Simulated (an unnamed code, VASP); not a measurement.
**YN: VASP beside the unnamed code**

File POSCAR:

```
YN
1.0
    0.0000000000      2.6337218772      2.6337218772
    2.7380172635      0.0000000000      2.6337218772
    2.7380172635      2.6337218772      0.0000000000
Y N
1 1
Direct
    0.0000000000      0.0000000000      0.0000000000
    0.2500000000      0.2500000000      0.2500000000
```

File INCAR.step1:

```
SYSTEM = YN
ALGO = Normal
EDIFF = 1E-4
ENCUT = 520
GGA = PE
ISMEAR = 0
LASPH = .TRUE.
LCHARG = .FALSE.
LREAL = .FALSE.
LWAVE = .TRUE.
NBANDS = 15
NELM = 100
PREC = Accurate
SIGMA = 0.01
```

INCAR.step2

```
SYSTEM = YN
ALGO = Normal
EDIFF = 1E-6
ENCUT = 520
ISIF = 2
ISMEAR = 0
ISTART = 1
LASPH = .TRUE.
LCHARG = .FALSE.
LMIXTAU = .TRUE.
LREAL = .FALSE.
LWAVE = .FALSE.
METAGGA = R2SCAN
NBANDS = 15
NELM = 100
PREC = Accurate
SIGMA = 0.01
```

The input KPOINTS:

```
k-points
0
G
  8 8 8
  0 0 0
```

Input for the unnamed code:

```yaml
crystal:
  lattice:
    - [0.0, 2.6337218772, 2.6337218772]
    - [2.7380172635, 0.0, 2.6337218772]
    - [2.7380172635, 2.6337218772, 0.0]
  atoms:
    - { symbol: "Y", position: [0.0, 0.0, 0.0] }
    - { symbol: "N", position: [0.25, 0.25, 0.25] }
kpoints:
  mp_grid: { grid: [8, 8, 8] }
  band_path:
    path:
      - [0.0, 0.0, 0.0]
      - [-0.5, -0.5, 0.0]
      - [-0.375, -0.375, 0.25]
      - [-0.375, 0.0, 0.375]
      - [0.0, 0.0, 0.5]
      - [-0.5, -0.25, 0.25]
      - [0.197917, -0.5, -0.302083]
    npoints: 1
hamiltonian:
  xc: r2scan
scf:
  occupations: { method: fixed }
  n_extra_bands: 4
output:
  forces: true
  stress: true
  eigenvalues: true
```

Change from the starting cell: uniaxial_x strain +4.0%.

Alike in both runs: task single point; functional r2SCAN; k mesh 8 × 8 × 8; no spin polarisation.

|  | VASP | unnamed code |
| --- | --- | --- |
| version | VASP 6.6.1 | unnamed code |
| potentials or method | VASP PAW PBE potentials, release 64 (Y_sv, N) | plane waves, PAW |
| plane-wave cutoff (eV) | 520 | 500 |
| occupations | gaussian, width 0.01 eV | fixed |
| valence electrons in the cell | 16 | 16 |

|  | VASP | unnamed code | unnamed code less VASP |
| --- | --- | --- | --- |
| gap on the k mesh at the Fermi level (eV) | 2.38 | 2.37 | -0.008 |
| pressure (GPa) | -4.5 | -4.4 | +0.09 |
| largest component of the traceless stress (GPa) | 1.20 | 1.20 | +0.005 |

Caveats: the PAW data sets were made with another functional, which shifts forces and pressure a little (VASP). A k mesh can miss the band edges.

Cost of the runs:

|  | VASP | unnamed code |
| --- | --- | --- |
| wall time | not given | 3.7 s |
| run on | 1 core | 4 threads |
| processor | Intel Xeon Platinum 8488C (Sapphire Rapids) | not recorded |
| launch command | `mpirun -np 1 vasp_std > vasp.out` | `dft run input.yaml --threads 4 --pin off --max-ram 3686MiB --backend cpu --events-out ev --progress --plain --runs-dir out` |

Each time is that of a single run on a host shared with other jobs, which can slow it. A run may also have computed things that aren't shown. The unnamed code was a development build. These times show the scale of the cost.
